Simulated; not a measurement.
# Electrostatic potentials at the N nuclei in TaNO

Cell: a COD entry, ions relaxed with PBE at fixed cell.

Space group C2/m (No. 12); a = 12.9862, b = 3.8909, c = 6.7254 Å, β = 107.41°.

```
site  Wyckoff  site symmetry       x       y       z
 Ta1       4i              m  0.6028  0.0000  0.2076
 Ta3       4i              m  0.3103  0.0000  0.1948
  N5       4i              m  0.7595  0.0000  0.1482
  N7       4i              m  0.4455  0.0000  0.1367
  O9       4i              m  0.1338  0.0000  0.2110
 O11       4i              m  0.3597  0.0000  0.4933
```

One atom of each set is listed; the run and its k-mesh use a cell of 12 atoms with edges of 6.78, 6.78, 6.73 Å.

Computed with an electronic-structure code: DFT, r2SCAN, plane waves and PAW, scalar-relativistic, 500 eV cutoff, Γ-centred 8×8×5 k-points, Fermi–Dirac smearing 0.02 eV.

The potential at a nucleus is that of all electrons and the other nuclei. A higher potential binds the core electrons more strongly, so differences between sites of one element are the initial-state part of core-level shifts.

**Question.** Rank the N sites by the potential at the nucleus, lowest first, and give each against the lowest.
A. N7: 3 Ta at 1.91–2.21 Å
B. N5: 4 Ta at 2.05–2.21 Å

**Answer.** A (0.00 V), B (0.19 V).

Timing: the run behind this (12 atoms in its input) took 22 s (wall time) on 4 threads of Intel Xeon 6975P-C (Granite Rapids), with a peak memory of 1.6 GiB. Launch command: `dft run input.yaml --threads 4 --pin off --max-ram 8192MiB --backend cpu --events-out ev --progress --plain --runs-dir out`. The host was shared, so the time is rough. The program was a development build.
